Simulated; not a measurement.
Computed with DFT PBE, scalar-relativistic, plane waves, PAW. All cells share a 420 eV cutoff and Γ-centred k meshes spaced at most about 0.3 Å⁻¹ (2π included). No spin polarisation.

These are static total energies at zero pressure.

Question: Which of these relaxed structures of Be2Zn3O5 is the lowest in energy?
A.

```cif
data_structure
_symmetry_space_group_name_H-M 'I-4m2'
_symmetry_Int_Tables_number 119
_cell_length_a 2.9783
_cell_length_b 2.9783
_cell_length_c 22.3727
_cell_angle_alpha 90.000
_cell_angle_beta 90.000
_cell_angle_gamma 90.000
_cell_volume 198.45
loop_
_atom_site_label
_atom_site_type_symbol
_atom_site_symmetry_multiplicity
_atom_site_Wyckoff_symbol
_atom_site_fract_x
_atom_site_fract_y
_atom_site_fract_z
_atom_site_occupancy
Be1 Be 4 e 0.00000 0.00000 0.40379 1
Zn1 Zn 4 e 0.00000 0.00000 0.19238 1
Zn2 Zn 2 a 0.00000 0.00000 0.00000 1
O1 O 2 c 0.00000 0.50000 0.25000 1
O2 O 4 f 0.50000 0.00000 0.36558 1
O3 O 4 f 0.00000 0.50000 0.44200 1
```

B.

```cif
data_structure
_symmetry_space_group_name_H-M 'R-3m:H'
_symmetry_Int_Tables_number 166
_cell_length_a 2.8539
_cell_length_b 2.8539
_cell_length_c 36.1739
_cell_angle_alpha 90.000
_cell_angle_beta 90.000
_cell_angle_gamma 120.000
_cell_volume 255.16
loop_
_atom_site_label
_atom_site_type_symbol
_atom_site_symmetry_multiplicity
_atom_site_Wyckoff_symbol
_atom_site_fract_x
_atom_site_fract_y
_atom_site_fract_z
_atom_site_occupancy
Be1 Be 6 c 0.33333 0.66667 0.06509 1
Zn1 Zn 6 c 0.00000 0.00000 0.20314 1
Zn2 Zn 3 a 0.00000 0.00000 0.00000 1
O1 O 3 b 0.33333 0.66667 0.16667 1
O2 O 6 c 0.00000 0.00000 0.09279 1
O3 O 6 c 0.66667 0.33333 0.03736 1
```

C.

```cif
data_structure
_symmetry_space_group_name_H-M 'I4/mmm'
_symmetry_Int_Tables_number 139
_cell_length_a 2.9626
_cell_length_b 2.9626
_cell_length_c 20.1237
_cell_angle_alpha 90.000
_cell_angle_beta 90.000
_cell_angle_gamma 90.000
_cell_volume 176.63
loop_
_atom_site_label
_atom_site_type_symbol
_atom_site_symmetry_multiplicity
_atom_site_Wyckoff_symbol
_atom_site_fract_x
_atom_site_fract_y
_atom_site_fract_z
_atom_site_occupancy
Be1 Be 4 e 0.50000 0.50000 0.40300 1
Zn1 Zn 4 e 0.50000 0.50000 0.19696 1
Zn2 Zn 2 b 0.50000 0.50000 0.00000 1
O1 O 4 e 0.50000 0.50000 0.31060 1
O2 O 4 e 0.00000 0.00000 0.40201 1
O3 O 2 a 0.00000 0.00000 0.00000 1
```

Answer: A. The next of these, B, lies 0.32 eV/atom higher. Forms: A I-4m2; B R-3m; C I4/mmm. Counting O atoms around Be and Zn (those within 1.25 times the shortest such distance or 1.15 times the sum of covalent radii, 1.27 where that leaves under three; the shortest distance is added where it exceeds 1.18 times the sum of covalent radii): A has Be 4, Zn 4; B has Be 6 from 1.9 Å, Zn 6; C has Be 6, Zn 6. Origin: A, invented, then shaken at random and relaxed again; B and C, invented. Shaken at random and relaxed again, B falls into A, 0.32 eV/atom lower, so it is a saddle point or a shallow minimum.

Cells without such a test can be saddle points. Some types were kept out of the candidates beforehand, so the set may lack a known form.
